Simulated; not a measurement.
YGe$_{2}$Rh, a cell with a point defect

```
CELL_PARAMETERS angstrom
-0.13835 4.12822 -0.05626
4.10123 -0.13835 0.01877
1.95810 2.06491 -5.12516
ATOMIC_POSITIONS crystal
Y 0.06229 0.05278 0.96099
Ge 0.38326 0.33707 0.28136
Ge 0.63926 0.57620 0.80225
Rh 0.76802 0.24316 0.50099
```

Single point with r2SCAN, no spin polarisation. Cutoff 500 eV, PAW datasets, 5×5×4 (shifted by 0.5, 0, 0.5 steps) k mesh, fermi-dirac filling (width 0.1 eV).

**Question.** Which element gives electrons and which takes them?

**Answer.** Bader charges in e: Y +1.73, Ge -0.69 to -0.20, Rh -0.85. In the mean Y gives up most and Rh takes most.

**Question.** Which atom feels the largest force, and which way?

**Answer.** The largest is on Ge3: 2.28 eV/Å, components (1.21, 0.37, 1.90). It makes 147° with the line to a nearest neighbour, Ge2 at 2.45 Å, pointing away from it.

**Question.** Is the cell too large or too small?

**Answer.** The pressure is -0.9 GPa (compression positive), so with the atoms held at these fractions the cell would first shrink; the forces are large, so a full relaxation may end otherwise. The principal stresses -5.3, -3.5, 6.1 GPa differ, so its shape would change too.

**Question.** Describe some of the short contacts.

**Answer.** Ge–Rh at 2.35 Å: least valence density 0.59 e/Å³ and ELF 0.43 there. Ge–Ge at 2.45 Å: least valence density 0.44 e/Å³ and ELF 0.56 there. Y–Ge at 2.76 Å: least valence density 0.28 e/Å³ and ELF 0.22 there. Both are smooth PAW fields, read partly inside the augmentation spheres.

**Question.** Is there a gap?

**Answer.** It is a metal, with about 3.1 states/eV a cell as the mean within 0.25 eV of the Fermi level, mostly Ge p (37 %), Y d (28 %) and Rh d (26 %).

Origin: a cell with a point defect, so it need not be a known compound. Caveats: the k mesh is coarse if the cell is a metal; atoms or cell far from equilibrium.

The run behind this (4 atoms in its input) took 82 s on 2 threads (processor not recorded). The program was a development build.
